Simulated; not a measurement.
Level of theory: DFT PBE, scalar-relativistic, plane waves, PAW. Settings: cutoff 420 eV, Γ-centred meshes spaced at most about 0.3 Å⁻¹, and about 0.25 Å⁻¹ or finer for metals (2π included), Gaussian smearing. No spin polarisation.

These are static total energies at zero pressure.

Compare these two cells of TePbS4, each relaxed at this level.

A.

```yaml
crystal:
  lattice:
    - [7.27842, -1.92728, 0.00000]
    - [7.27842, 1.92728, 0.00000]
    - [-2.82274, 0.00000, 5.97745]
  atoms:
    - { symbol: Te, position: [0.50000, 0.50000, 0.50000] }
    - { symbol: Pb, position: [0.00000, 0.00000, 0.00000] }
    - { symbol: S, position: [0.38171, 0.38171, 0.05675] }
    - { symbol: S, position: [0.88109, 0.88109, 0.54729] }
    - { symbol: S, position: [0.61829, 0.61829, 0.94325] }
    - { symbol: S, position: [0.11891, 0.11891, 0.45271] }
```

B.

```yaml
crystal:
  lattice:
    - [-2.64335, 4.23237, 4.55583]
    - [2.64335, -4.23237, 4.55583]
    - [2.64335, 4.23237, -4.55583]
  atoms:
    - { symbol: Te, position: [0.23730, 0.73730, 0.50000] }
    - { symbol: Pb, position: [0.88075, 0.38075, 0.50000] }
    - { symbol: S, position: [0.90352, 0.88690, 0.41021] }
    - { symbol: S, position: [0.47669, 0.49330, 0.58979] }
    - { symbol: S, position: [0.90352, 0.49330, 0.01662] }
    - { symbol: S, position: [0.47669, 0.88690, 0.98338] }
```

Question: Which form is favoured at zero pressure, and by what margin per atom?

Answer: A is lower, by 15 meV/atom. A has space group C2/m (No. 12), 27.9 Å³/atom and no gap on its mesh; B has space group Imm2 (No. 44), 34.0 Å³/atom and a gap of 0.70 eV. Counting S atoms around Pb and Te (those within 1.25 times the shortest such distance or 1.15 times the sum of covalent radii; the shortest distance is added where it is long for a bond), A has Te 6, Pb 6 and B has Te 4, Pb 4 from 3.0 Å. B holds S–S pairs (shortest 2.08 Å); in A the shortest S–S distance is 3.77 Å. Even the lower one lies +0.07 eV/atom against the reference forms of the elements (uncorrected), so neither is stable at this level. In A, around Te lie 6 S at 2.69–2.70 Å; Pb is surrounded by 6 S at 2.72–2.74 Å; S on its first site has 1 Te at 2.69 Å and 2 Pb at 2.72 Å; 1 more site not described. In B, Te is surrounded by 4 S at 2.67 Å and 1 Pb at 3.25 Å; Pb has 4 S at 2.97 Å and 1 Te at 3.25 Å; S is surrounded by 1 S at 2.08 Å, 1 Te at 2.67 Å and 1 Pb at 2.97 Å. Both come from invented guesses. The lowest form computed isn't among them: it has space group Amm2 (No. 38), 26.3 Å³/atom and lies 11 meV/atom below the best shown.

The k mesh leaves some 4 meV/atom of noise in the energy of each metallic cell. Weakly bound directions are ill-defined at this level, which has no dispersion term (C2/m), and this can change margins and order among such cells. Spin–orbit coupling, which can matter for Pb and Te, is left out. Kohn–Sham gaps at this level usually fall short of measured ones. The missing spin–orbit coupling can work the other way here. The zero gap of C2/m may come from the functional, which often closes small gaps. Cells relaxed within their symmetry can be saddle points. Some candidate types were left out of the draw beforehand, so a known form may be missing.
